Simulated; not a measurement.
## Ti in Ag(111), 2x2: scattering by a point defect

How strong a scatterer is Ti in Ag(111), 2x2, and does relaxation matter?

Method: plane-wave DFT, PBE, PAW files; ballistic transport by layer matching (Landauer), zero bias; PAW set soft_1, in the first sound run; inputs show where later runs differ.

## Step 1: The starting structure

The cell holds 44 atoms: 43 Ag and 1 Ti. Cell: a = 5.779 Å, b = 5.779 Å, c = 26.004 Å, α = 86.8°, β = 93.2°, γ = 120.0°. It derives from Ag. Regions: lead, 24 atoms (24 Ag); scattering region, 20 atoms (19 Ag and 1 Ti). The structure is stacked along c, and the current runs across the ab planes.

## Step 2: Transmission at ideal sites

The defect sits in one plane of the supercell, all atoms on ideal sites; the layers about the cell's end are the lead. The mesh across the current, 10×10, is finer than the density's, because channels open and close sharply across the zone. Energies from -0.1 to 0.1 eV in steps of 0.05 eV are too few for the program's thermal sum, so it prints no conductance; for a metal the transmission near the Fermi level serves, at a fraction of the cost.

Input file input.yaml:

```yaml
crystal:
  lattice:
    - [5.7787594586, 0.0, 0.0]
    - [-2.8893797293, 5.0045524935, 0.0]
    - [-1.4446898646, 0.8340920822, 25.9508553696]
  atoms:
    - { symbol: Ag, position: [0.0075757576, 0.9924242424, 0.0454545455] }
    - { symbol: Ag, position: [0.0075757576, 0.4924242424, 0.0454545455] }
    - { symbol: Ag, position: [0.5075757576, 0.9924242424, 0.0454545455] }
    - { symbol: Ag, position: [0.5075757576, 0.4924242424, 0.0454545455] }
    - { symbol: Ag, position: [0.1893939394, 0.3106060606, 0.1363636364] }
    - { symbol: Ag, position: [0.1893939394, 0.8106060606, 0.1363636364] }
    - { symbol: Ag, position: [0.6893939394, 0.3106060606, 0.1363636364] }
    - { symbol: Ag, position: [0.6893939394, 0.8106060606, 0.1363636364] }
    - { symbol: Ag, position: [0.3712121212, 0.1287878788, 0.2272727273] }
    - { symbol: Ag, position: [0.3712121212, 0.6287878788, 0.2272727273] }
    - { symbol: Ag, position: [0.8712121212, 0.1287878788, 0.2272727273] }
    - { symbol: Ag, position: [0.8712121212, 0.6287878788, 0.2272727273] }
    - { symbol: Ag, position: [0.053030303, 0.946969697, 0.3181818182] }
    - { symbol: Ag, position: [0.053030303, 0.446969697, 0.3181818182] }
    - { symbol: Ag, position: [0.553030303, 0.946969697, 0.3181818182] }
    - { symbol: Ag, position: [0.553030303, 0.446969697, 0.3181818182] }
    - { symbol: Ag, position: [0.2348484848, 0.2651515152, 0.4090909091] }
    - { symbol: Ag, position: [0.2348484848, 0.7651515152, 0.4090909091] }
    - { symbol: Ag, position: [0.7348484848, 0.2651515152, 0.4090909091] }
    - { symbol: Ag, position: [0.7348484848, 0.7651515152, 0.4090909091] }
    - { symbol: Ti, position: [0.4166666667, 0.0833333333, 0.5] }
    - { symbol: Ag, position: [0.4166666667, 0.5833333333, 0.5] }
    - { symbol: Ag, position: [0.9166666667, 0.0833333333, 0.5] }
    - { symbol: Ag, position: [0.9166666667, 0.5833333333, 0.5] }
    - { symbol: Ag, position: [0.0984848485, 0.9015151515, 0.5909090909] }
    - { symbol: Ag, position: [0.0984848485, 0.4015151515, 0.5909090909] }
    - { symbol: Ag, position: [0.5984848485, 0.9015151515, 0.5909090909] }
    - { symbol: Ag, position: [0.5984848485, 0.4015151515, 0.5909090909] }
    - { symbol: Ag, position: [0.2803030303, 0.2196969697, 0.6818181818] }
    - { symbol: Ag, position: [0.2803030303, 0.7196969697, 0.6818181818] }
    - { symbol: Ag, position: [0.7803030303, 0.2196969697, 0.6818181818] }
    - { symbol: Ag, position: [0.7803030303, 0.7196969697, 0.6818181818] }
    - { symbol: Ag, position: [0.4621212121, 0.0378787879, 0.7727272727] }
    - { symbol: Ag, position: [0.4621212121, 0.5378787879, 0.7727272727] }
    - { symbol: Ag, position: [0.9621212121, 0.0378787879, 0.7727272727] }
    - { symbol: Ag, position: [0.9621212121, 0.5378787879, 0.7727272727] }
    - { symbol: Ag, position: [0.1439393939, 0.8560606061, 0.8636363636] }
    - { symbol: Ag, position: [0.1439393939, 0.3560606061, 0.8636363636] }
    - { symbol: Ag, position: [0.6439393939, 0.8560606061, 0.8636363636] }
    - { symbol: Ag, position: [0.6439393939, 0.3560606061, 0.8636363636] }
    - { symbol: Ag, position: [0.3257575758, 0.1742424242, 0.9545454545] }
    - { symbol: Ag, position: [0.3257575758, 0.6742424242, 0.9545454545] }
    - { symbol: Ag, position: [0.8257575758, 0.1742424242, 0.9545454545] }
    - { symbol: Ag, position: [0.8257575758, 0.6742424242, 0.9545454545] }
kpoints:
  mp_grid: { grid: [4, 4, 1] }
hamiltonian:
  xc: pbe
  pseudopotentials: { kind: paw, paw: { folder: soft_1 } }
scf:
  occupations: { method: fermi_dirac, width: 0.1 }
output:
  transmission: { leads: [[0, 4]], kmesh: [10, 10], e_range: [-0.1, 0.1], de: 0.05 }
  write_potential: true
  write_density: true
  volumetric_format: npy
  elf: true
```

On the command line:

```
dft run input.yaml --threads 4 --pin off --max-ram 15360MiB --backend cpu --events-out ev --progress --plain --runs-dir out
```

Numbers of over 12 decimals in the logs are rounded to 6 here.

Log:

```text
Engine: dft, aarch64-unknown-linux-gnu
Pseudopotentials: kind: paw
Pseudopotential: Ag, paw, valence charge 19, recommended cutoff 420 eV (normal), soft_1/Ag.paw
Pseudopotential: Ti, paw, valence charge 12, recommended cutoff 420 eV (normal), soft_1/Ti.paw
Functional definition: PBE
  parameter kappa = 0.804
  parameter beta = 0.066725
  exchange = pbe_x(kappa = kappa, mu = beta*pi^2/3)
  correlation = pbe_c(beta = beta)
Crystal: 44 atoms, lattice volume = 750.501 Å³
Basis set: ecut = 420 eV, 14721 PW (Γ)
Bands: 498, of which v1, the nominal top of the filled ones, is band 415 counted from 1 (414 counted from 0)
Symmetry: 4 space group operations
Space group: C2/m (ITA 12), of the structure as read, at distance tolerance 9.1e-5 Å
k-points: 7 of 16
Non-local potential: Ag, projectors of the file, l = 0: 3, l = 1: 2, l = 2: 2, l = 3: 1
Non-local potential: Ti, projectors of the file, l = 0: 3, l = 1: 2, l = 2: 3, l = 3: 1
PAW form: soft (Blöchl's): semilocal exchange-correlation on the pseudo side does not see the compensation charge
PAW one-centre angular grid: Ag, 590 points (default); XC on 64 Gauss nodes
PAW one-centre angular grid: Ti, 590 points (default); XC on 64 Gauss nodes
Initial density: superposition of atomic densities (chi_scale 0.1, normalization cell, long waves 13 % of neutral atoms (reshape's long-wave potential 1.13 eV rms, cloud 3.05 Å wide))
Initial wavefunctions: pseudopotential atomic-orbital guess
Functional: x = pbe(κ = 0.804, μ = 0.219515), c = pbe(β = 0.066725)
SCF iter   1: F=—  HF=-328937.025843 eV  |F-HF|=—  |Δ(HF+E_count)|=         —  Δρ=1.61e-1  dr2=1.51e3  ethr=3.10e-3  ⟨swp⟩=4.0  Hψ=10425  notcnv=0  defer=63
preconditioner: auto → Kerker (q_TF=auto, 2.774 Å⁻¹)  [metal: Δε(μ)=0.035 eV  Ē_g=9.754 eV  σ=0.100 eV  W_gap=0.09  n_scr=292 (ndim 8)  ℏωp=29.6 eV  f_vac=0.000  D(μ)=13.34/eV (n_scr^D=78)]
SCF iter   2: F=—  HF=-328905.198157 eV  |F-HF|=—  |Δ(HF+E_count)|=    3.18e1  Δρ=5.38e-2  dr2=2.62e2  ethr=3.10e-3  ⟨swp⟩=3.0  Hψ=6169  notcnv=0  defer=423
SCF iter   3: F=—  HF=-328899.837972 eV  |F-HF|=—  |Δ(HF+E_count)|=    5.36e0  Δρ=3.73e-2  dr2=1.39e2  ethr=3.10e-3  ⟨swp⟩=2.4  Hψ=6401  notcnv=0  defer=404
SCF iter   4: F=—  HF=-328895.275992 eV  |F-HF|=—  |Δ(HF+E_count)|=    4.56e0  Δρ=1.16e-2  dr2=6.06e1  ethr=3.10e-3  ⟨swp⟩=2.9  Hψ=7040  notcnv=0  defer=408
SCF iter   5: F=—  HF=-328894.755573 eV  |F-HF|=—  |Δ(HF+E_count)|=   5.20e-1  Δρ=1.30e-2  dr2=8.40e0  ethr=3.10e-3  ⟨swp⟩=2.0  Hψ=4085  notcnv=0  defer=407
SCF iter   6: F=—  HF=-328894.533510 eV  |F-HF|=—  |Δ(HF+E_count)|=   2.22e-1  Δρ=4.18e-3  dr2=3.69e-1  ethr=1.01e-3  ⟨swp⟩=2.0  Hψ=3197  notcnv=0  defer=409
SCF iter   7: F=—  HF=-328894.507203 eV  |F-HF|=—  |Δ(HF+E_count)|=   2.63e-2  Δρ=1.82e-3  dr2=2.67e-1  ethr=4.45e-5  ⟨swp⟩=1.9  Hψ=3241  notcnv=0  defer=409
SCF iter   8: F=—  HF=-328894.504607 eV  |F-HF|=—  |Δ(HF+E_count)|=   2.60e-3  Δρ=4.12e-4  dr2=2.92e-2  ethr=3.22e-5  ⟨swp⟩=1.0  Hψ=3348  notcnv=0  defer=409
SCF iter   9: F=—  HF=-328894.504018 eV  |F-HF|=—  |Δ(HF+E_count)|=   5.88e-4  Δρ=1.22e-4  dr2=2.92e-3  ethr=3.53e-6  ⟨swp⟩=1.0  Hψ=3077  notcnv=0  defer=409
SCF iter  10: F=—  HF=-328894.503972 eV  |F-HF|=—  |Δ(HF+E_count)|=   4.60e-5  Δρ=8.90e-5  dr2=5.10e-4  ethr=3.52e-7  ⟨swp⟩=1.7  Hψ=3345  notcnv=0  defer=409
SCF iter  11: F=—  HF=-328894.503917 eV  |F-HF|=—  |Δ(HF+E_count)|=   5.50e-5  Δρ=4.17e-5  dr2=5.23e-5  ethr=6.16e-8  ⟨swp⟩=1.1  Hψ=3078  notcnv=0  defer=409
SCF iter  12: F=—  HF=-328894.504685 eV  |F-HF|=—  |Δ(HF+E_count)|=   7.67e-4  Δρ=1.73e-5  dr2=1.19e-5  ethr=6.31e-9  ⟨swp⟩=1.6  Hψ=3219  notcnv=0  defer=409
SCF iter  13: F=—  HF=-328894.504684 eV  |F-HF|=—  |Δ(HF+E_count)|=   3.30e-7  Δρ=3.39e-6  dr2=3.71e-7  ethr=1.44e-9  ⟨swp⟩=1.4  Hψ=3080  notcnv=0  defer=409
SCF iter  14: F=-328894.504684 eV  HF=-328894.504684 eV  |F-HF|=4.25e-8  |Δ(HF+E_count)|=   2.64e-8  Δρ=1.29e-6  dr2=4.77e-8  ethr=1.21e-11  ⟨swp⟩=9.0  Hψ=13328  notcnv=0
SCF 1 converged in 14 iterations: F = -328894.504684 eV  dr2 = 4.77e-8
  greatest PAW one-centre occupation: 1.001 electrons in one spin orbital (limit 2), on the Ag atom at site 22 (counted from 0), in its partial waves of l = 0
transmission: 104 of 1023 steps passed
transmission: 212 of 1023 steps passed
[...]
transmission: 1023 of 1023 steps passed
SCF converged after 14 iterations
Free energy (F): -328894.504684 eV
Harris-Foulkes:  -328894.504684 eV  (|F-HF|=4.25e-8)
Internal energy: -328893.884308 eV  (E = F + TS)
E sigma→0 (E₀):  -328894.194496 eV
Entropy (-TS):   -0.620377 eV (-14.099 meV/atom)
Fermi energy:    17.146413 eV
--- Per-component energies (eV) ---
  E_band       = -10350.465985
  E_kinetic    = 20396.320950
  E_local      = -91382.928786  (includes V_loc(G=0)·N_el)
  E_nonlocal   = 1419.876273
  E_hartree    = 44847.624846
  E_xc         = -6963.576288
  E_vxc        = -8813.590708  (∫ρ·V_xc dr)
  E_paw        = -171116.146866  (= ΣΔE_a)
  E_vpaw       = -21665.430815  (= ΣTr[D̂ρ^β])
  E_aug_tail   = 0.016064  (compensation charges beyond the density's cutoff)
  E_ewald      = -126095.070500
  E_smearing   = -0.620377  (= −TS)
  E_closure    = -0.000000  (closes the sum)
  Σ components = -328894.504684   (vs F -328894.504684, Δ=0.00e0)
--- Band table (eV; the first three rows and the last of 7) ---
  k-point 0: bands = [... 411 lower, 17.3956, 17.3968, 17.5588, 17.5884, 17.6264, 17.7795, 17.8569, 17.8624, ... 79 higher]
  k-point 1: bands = [... 411 lower, 16.8872, 16.9390, 17.0494, 17.1399, 17.2215, 17.2671, 17.3459, 17.4687, ... 79 higher]
  k-point 2: bands = [... 411 lower, 16.8155, 16.8543, 16.9607, 17.0298, 17.0681, 17.1332, 17.2108, 17.3232, ... 79 higher]
  k-point 6: bands = [... 411 lower, 16.7519, 16.7802, 17.0327, 17.0566, 17.0903, 17.3096, 17.3289, 17.3389, ... 79 higher]
--- Transmission ---
  basis      : 253 plane waves across, 33 finite elements along
  points     : 31, standing for a mesh of 10 x 10
  energies   : 5 from -0.100000 to 0.100000 eV about the Fermi level, 0.050000 eV apart; the leads are filled to 0.000000 eV, and channels, transmission and decay are at 0.000000 eV
  crystal 0  : Ag4, at the sites [0, 4], period 2.3592 Å, over 23.59 Å; its Hamiltonian steps by up to 10.5 meV
    offset         : up to 0.0000 Å between an atom of the period and one for which it stands
    channels       : 3.210000e0 a spin
    conductance    : none, the energies end too early or step too widely for 300 K: set another output.transmission.e_range or a lower de, or, where they end at an eighth of basis.ecutwfc, a higher one
  junction   : crystal 0 to crystal 0, 0.70 to 24.29 Å
    transmission   : 1.443958e0 a spin
    conductance    : none, the energies end too early or step too widely for 300 K: set another output.transmission.e_range or a lower de, or, where they end at an eighth of basis.ecutwfc, a higher one
```

It took 7.5 min on 4 threads of Arm Neoverse V1, shared host; peak memory 6.3 GiB.

In the SCF lines HF is the Harris–Foulkes energy and dr2 the Hartree energy of the density residual, in eV; the loop may stop once dr2 is under the threshold and the program's other checks hold. Hψ counts applications of the Hamiltonian.

This run has no spin polarisation although its electron count is odd.

This step gave:

- free energy: -328894.5047 eV
- energy at zero smearing: -328894.1945 eV
- Fermi energy: 17.15 eV
- cell area: 28.92 Å²
- transmission per spin nearest the Fermi level: 1.444
- open channels per spin nearest the Fermi level: 3.21
- step of the lead's potential: 10.5 meV

Per spin. Table of transmission, zone mean by energy, zero at the Fermi level:

```tsv
energy (eV)	transmission, zone mean
-0.1000	1.82
-0.0500	1.68
0.0000	1.44
0.0500	1.25
0.1000	1.16
```

Per spin. The open channels, zone mean, lead stays at 3.21 for energy from -0.1 to 0.1 eV.

Transmission over k1 and k2. At 0.0000 eV from the Fermi level.

Values, 10 rows by 10 columns:
```
0.84 1.53 1.06 1.33 1.06 1.54 0.84 1.20 1.04 1.19
1.20 1.06 1.89 1.76 1.75 1.89 1.06 1.19 1.07 1.04
1.20 1.33 1.76 2.53 1.85 2.53 1.76 1.33 1.19 1.20
0.84 1.06 1.75 1.85 2.15 2.15 1.83 1.76 1.06 0.84
1.43 1.54 1.89 2.53 2.15 0.68 2.15 2.53 1.89 1.54
0.84 0.84 1.06 1.76 1.83 2.15 2.15 1.85 1.75 1.06
1.20 1.20 1.19 1.33 1.76 2.53 1.85 2.53 1.76 1.33
1.20 1.04 1.07 1.19 1.06 1.89 1.75 1.76 1.89 1.06
0.84 1.19 1.04 1.20 0.84 1.54 1.06 1.33 1.06 1.53
1.43 0.84 1.20 1.20 0.84 1.43 0.84 1.20 1.20 0.84
```
Columns: k1 (b1) from -0.5 to 0.4; rows upwards: k2 (b2) from -0.5 to 0.4.

Open channels over k1 and k2. At 0.0000 eV from the Fermi level.

Values, 10 rows by 10 columns:
```
3.00 4.00 3.00 3.00 3.00 4.00 3.00 3.00 3.00 3.00
3.00 3.00 4.00 3.00 3.00 4.00 3.00 3.00 3.00 3.00
3.00 3.00 3.00 4.00 3.00 4.00 3.00 3.00 3.00 3.00
3.00 3.00 3.00 3.00 3.00 3.00 3.00 3.00 3.00 3.00
4.00 4.00 4.00 4.00 3.00 3.00 3.00 4.00 4.00 4.00
3.00 3.00 3.00 3.00 3.00 3.00 3.00 3.00 3.00 3.00
3.00 3.00 3.00 3.00 3.00 4.00 3.00 4.00 3.00 3.00
3.00 3.00 3.00 3.00 3.00 4.00 3.00 3.00 4.00 3.00
3.00 3.00 3.00 3.00 3.00 4.00 3.00 3.00 3.00 4.00
4.00 3.00 3.00 3.00 3.00 4.00 3.00 3.00 3.00 3.00
```
Columns: k1 (b1) from -0.5 to 0.4; rows upwards: k2 (b2) from -0.5 to 0.4.

ELF in the ca plane at fractional y = 0.083, with atoms of Ti and Ag within 0.2 Å of it. It is the smooth field of the valence electrons, not physical close to the nuclei.

Ten even steps from '0' (0.12) to '9' (0.71), each cell a mean:
```
00013554200111000000111369952111100000011114
01025886311110000001111369952111000000111012
11025886311100000000111246531101110001332001
01013554100122100111111122211112211013443100
00001221001344200122211111112112321013443100
10000000001454200122212100001112211002331001
10000111001343200111111025510111100000111013
00002343100121000001120189970121100000011114
01014675311100000011220498991021100000011113
11025896311100000011120289960121100001121001
01014675200111000011121025400111110012442100
00012442101233100112112000001112321013553100
00000110001454200123211211111112221012442101
10000000001454200122111122211111110001221002
00001221001232100011011245541110000000001014
```
Columns run along c (16.0 Å, from fractional 0.15 to 0.76 of the cell), rows up along a (5.8 Å). Atoms in or near the plane, at fractional coordinates: Ti at (0.50, 0.42), Ag at (0.50, 0.92).

Valence density in the ca plane at fractional y = 0.083, with atoms of Ti and Ag within 0.2 Å of it. It is the smooth field of the valence electrons, not physical close to the nuclei.

Ten steps, logarithmic in the rise over the least value, from '0' (0 e/Å³) to '9' (16 e/Å³), each cell a mean:
```
10014676311111000000001489973100000000000025
00136998510000000000001589973100000001111114
00136997410011000011101367752111110012443111
10024775311232100122210133321012321124664200
10012332112455311233310011100123431124664201
11000111012566311233310001100113321013442112
11001121112455310122210134421011110001111124
10013554211232100011100268752000000000000025
00025887410110000000001378862000000000110025
00136998510000000000000368751001110001232112
00126887410121100011110134420012221013553101
10013554211344210123210001100123331124664200
10001111012565311234310001100123321113553111
11000111012565311133210123321012211012321113
10001332111343200111101357752101100000110025
```
Columns run along c (16.0 Å, from fractional 0.15 to 0.76 of the cell), rows up along a (5.8 Å). Atoms in or near the plane, at fractional coordinates: Ti at (0.50, 0.42), Ag at (0.50, 0.92).

Electrostatic potential energy in the ca plane at fractional y = 0.083, with atoms of Ti and Ag within 0.2 Å of it. With pseudopotentials it is smooth inside the atoms' cores, unlike the true potential.

Ten even steps from '0' (-12 eV) to '9' (20 eV), each cell a mean:
```
99983001589888999999998304305999999999999971
99960230389999999999998204305999999999888984
99960130389999999999999510027998889997446898
99973002699766899977799864579986568984113799
89997557897312589854689988899975468973003799
89999999996201489754689987789986578986346897
89999878997323699877898731147898899998889983
99996324798767899999998400005899999999999971
99972010489999999999997200004899999999999972
99950240389999999999998300006899999998667986
99961010489888999988898631258987679985224899
99985224898534799865689877789975468973003799
89999888997201489754589998899975468984115898
89999999996201589865789975579987789997668985
89998657898535799988899610027999999999999971
```
Columns run along c (16.0 Å, from fractional 0.15 to 0.76 of the cell; values clipped at the 3rd and 97th percentile), rows up along a (5.8 Å). Atoms in or near the plane, at fractional coordinates: Ti at (0.50, 0.42), Ag at (0.50, 0.92).

Over the solved energies the transmission per spin lies between 1.16 and 1.82, out of 3.21 channels of the lead on average (up to 3.21).

## Step 3: Resistance at ideal sites

This step: plane-wave DFT, PBE, PAW files; ballistic transport by layer matching (Landauer), zero bias; area resistance of the defect plane and resistivity an atomic per cent; PAW set soft_1.

This step gave:

* area resistance: 1.396 fΩ m²
* T over the leads' mean channel count: 0.4544
* resistivity per at.% scaled from this dense plane, with the factor 3/4 for isotropic scattering: 17.75 µΩ cm

Averaged over the energies near the Fermi level, 45.4 % of the channels pass, which makes 1.40 fΩ m².

By hand, with T and the leads' channels N averaged over the energies near the Fermi level: RA = A (h/2e²)(1/T − 1/N) = 28.92×10⁻²⁰ m² × 12 906 Ω × (1/1.459 − 1/3.210) = 1.40 fΩ m². Per atomic per cent: RA × A / V_atom × 0.01 × 3/4 = 17.8 µΩ cm, with the host's V_atom = 17.06 Å³.

(Continued in part 2 of 2.)

[Logs are printed without paths, hosts, clocks, repeated set-up lines and the standing remarks that a program may print on its own settings, such as how far it seeks lower states.]

[Hosts, paths, dates, database ids (printed as entryN), source tags and the programs' standing remarks are cut or masked in the printed files.]
